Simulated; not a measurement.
# GdCu (CsCl type): zero-pressure volume and bulk modulus with r²SCAN

An exercise on one series of results from a longer session: the logs are not shown, and one member is left open.

Program: an electronic-structure code. Level of theory: DFT r²SCAN with U = 4 eV on Gd 4f, scalar-relativistic, plane waves, PAW. These are calculated values, not measurements.

1 further run of the same task is left out (set aside as unsound or not needed).

## Starting point

It takes space group Pm-3m (No. 221, cubic). Conventional cell: a = 3.502 Å, b = 3.502 Å, c = 3.502 Å, α = 90.00°, β = 90.00°, γ = 90.00°. Gd (site symmetry m-3m) is surrounded by 8 Cu at 3.03 Å. Around Cu (site symmetry m-3m) lie 8 Gd at 3.03 Å.

As a file:

```xyz
2
Lattice="3.5020 0.0000 0.0000 0.0000 3.5020 0.0000 0.0000 0.0000 3.5020" Properties=species:S:1:pos:R:3 pbc="T T T"
Gd    0.0000    0.0000    0.0000
Cu    1.7510    1.7510    1.7510
```

At PBE+U (U_eff = 6 eV on Gd 4f), an earlier run found 0.90 GPa for this cell of 21.474 Å³/atom (8×8×8 mesh), metallic, moments in the atoms' spheres Gd 7.11 μB.

The first run:

input.yaml reads:

```yaml
crystal:
  lattice:
    - [3.5020015762, 0.0, 0.0]
    - [0.0, 3.5020015762, 0.0]
    - [0.0, 0.0, 3.5020015762]
  atoms:
    - { symbol: Gd, position: [0.0, 0.0, 0.0], spin: 7.82 }
    - { symbol: Cu, position: [0.5, 0.5, 0.5] }
basis:
  ecutwfc: 500
  ecutrho_ratio: 4
kpoints:
  mp_grid: { grid: [8, 8, 8] }
hamiltonian:
  xc: r2scan
  hubbard: { sites: [{ species: Gd, l: f, u_eff: 4.0 }] }
scf:
  occupations: { method: gaussian, width: 0.05 }
  lower_state_search: "off"
output:
  forces: true
  stress: true
  eigenvalues: true
  populations: true
  hubbard: { sites: [{ species: Gd, l: f }] }
magnetization:
  spin_polarized: true
checkpoint:
  read: start.run
  write: ck
  compress: false
  write_wavefunctions: false
  write_every: 100000
```

start.run holds the state of a PBE+U run on this cell.

On the command line:

```sh
$ dft run input.yaml --threads 4 --pin off --max-ram 6144MiB --backend cpu --events-out ev --progress --plain --runs-dir out
```

Steps of the session up to this table: At the given cell; Stepping to 21.388 Å³/atom; Stepping to 21.307 Å³/atom; Volume × 0.98 of the new zero; Volume × 1.02 of the new zero; Volume × 0.96 of the new zero; Volume × 1.04 of the new zero.

One table of the session follows, with a row left open; its other results are not shown here.

It belongs to the step «Energy and pressure against volume». 

```
volume (Å³/atom)  energy (meV/atom)  pressure (GPa)
          20.455               8.12            3.18
          20.881               1.94            1.51
          21.307               0.00            0.00
          21.733                  ?               ?
          22.160               7.18           -2.58
```

Q: Estimate the row for volume (Å³/atom) = 21.733 from the others.

Worked estimate for «energy (meV/atom)». A straight line through the neighbours (21.307, 0.00) and (22.160, 7.18) gives 0.00 + (7.18 − 0.00) × (21.733 − 21.307) / (22.160 − 21.307) = 3.59; a parabola fitted to 3 rows on both sides gives 1.74.

As computed: energy (meV/atom): 1.86; pressure (GPa): -1.36. In «energy (meV/atom)» the line misses by +1.73 and the parabola by -0.12.

Caveats from the session: Warnings in the runs' records: filled band counts differ across k points, stability check not made.

Wall time of the runs with 2 atoms in the input, where recorded: PBE+U single point, 1.9 s; r2SCAN+U single point (7 runs), 5.8 to 8.1 s each. They ran on 4 threads of Arm Neoverse V2. Each time covers all that its run computed. The hosts were shared with other jobs. The program was a development build.
